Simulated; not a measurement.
## ReB3: competing structures

Level of theory: DFT PBE, scalar-relativistic, plane waves, PAW. All cells share a 420 eV cutoff and Γ-centred k meshes spaced at most about 0.3 Å⁻¹ (about 0.25 or finer for metals, 2π included). No spin polarisation.

The zero of energy is the elements' standard structures at the same level; no fitted shifts are applied.

These are static total energies at zero pressure. The comparison covers the computed candidates alone. Spin–orbit coupling, which can matter for Re, is left out.

Invented guesses were relaxed alike, and ends that match in structure were merged. ΔE counts from the first row. Coordination counts B atoms around Re (those within 1.25 times the shortest such distance or 1.15 times the sum of covalent radii; a plus sign parts nearer from farther groups; a slash parts the counts of unlike sites). The ends were matched against large subsets of the Crystallography Open Database and the Materials Project, so a missing match doesn't prove that a structure is unreported.

```
#                                        reached from               type and space group  atoms  Å³/atom  coordination  ΔE (meV/atom)  gap on mesh (eV)  in databases
1  a relaxed cell, shaken at random and relaxed again                         Cm (No. 8)      8      9.0       Re 9/10              0              0.00      no match
2                       Ni3Sn (D0_19) type (P6_3/mmc)  Ni3Sn (D0_19), P6_3/mmc (No. 194)      8      8.2         Re 12            652              0.00      no match
3                           Cu3Au (L1_2) type (Pm-3m)      Cu3Au (L1_2), Pm-3m (No. 221)      4      8.5         Re 12           1042              0.00      no match
4                                         random cell       BiF3 (D0_3), Fm-3m (No. 225)      4      8.7        Re 8+6           1401              0.00      no match
5                                   ReO3 type (Pm-3m)              ReO3, Pm-3m (No. 221)      4     17.4          Re 6           1469              0.00      no match
```

The lowest: Space group Cm (No. 8), monoclinic, a = 7.433 Å, b = 2.940 Å, c = 7.347 Å, β = 116.3°. Re on its first site is surrounded by 6 B at 2.19–2.25 Å and 3 B at 2.39–2.51 Å; Re on its second site is surrounded by 10 B at 2.18–2.31 Å; around B on its first site lie 1 B at 1.68 Å, 2 B at 1.89 Å, 3 Re at 2.18–2.25 Å and 1 Re at 2.41 Å; around B on its second site lie 2 B at 1.67–1.71 Å, 2 B at 1.95 Å, 2 Re at 2.25 Å, 1 B at 2.48 Å and 1 Re at 2.51 Å; B on its third site has 2 B at 1.67–1.68 Å, 2 B at 1.84 Å, 2 Re at 2.22 Å and 1 Re at 2.39 Å; 3 more sites not described. Its energy over the elements is −0.08 eV/atom. Whether it is stable depends on the other phases of the system, which aren't compared here. An observed structure of this formula, if there is one, may be missing.

```
Re B
1.0
     3.71671   -1.47006    0.00000
     3.71671    1.47006    0.00000
    -3.25428    0.00000    6.58675
Re B
2 6
Direct
  0.97686 0.97686 0.98642
  0.00683 0.00683 0.40334
  0.73229 0.73229 0.11859
  0.66063 0.66063 0.65818
  0.62006 0.62006 0.86404
  0.75558 0.75558 0.48401
  0.01146 0.01146 0.70250
  0.23968 0.23968 0.28291
```

The second: Space group P6_3/mmc (No. 194), hexagonal, a = 4.519 Å, c = 3.702 Å. Around Re lie 6 B at 2.27 Å and 6 B at 2.42 Å; B is surrounded by 2 B at 1.81 Å, 4 B at 2.13 Å, 2 Re at 2.27 Å and 2 Re at 2.42 Å. Counting B atoms around Re, the first has Re 9/10 and the second has Re 12. The first holds B–B bonds in all directions (shortest 1.67 Å); the second holds B–B units of three or more atoms (shortest 1.81 Å). Cells relaxed within their symmetry can be saddle points.

```cif
data_structure
_symmetry_space_group_name_H-M 'P6_3/mmc'
_symmetry_Int_Tables_number 194
_cell_length_a 4.5194
_cell_length_b 4.5194
_cell_length_c 3.7020
_cell_angle_alpha 90.000
_cell_angle_beta 90.000
_cell_angle_gamma 120.000
_cell_volume 65.48
loop_
_atom_site_label
_atom_site_type_symbol
_atom_site_symmetry_multiplicity
_atom_site_Wyckoff_symbol
_atom_site_fract_x
_atom_site_fract_y
_atom_site_fract_z
_atom_site_occupancy
Re1 Re 2 c 0.33333 0.66667 0.25000 1
B1 B 6 h 0.86636 0.73273 0.25000 1
```

Some structure types and database cells were kept out of the candidates from the start, so a known form may be missing.
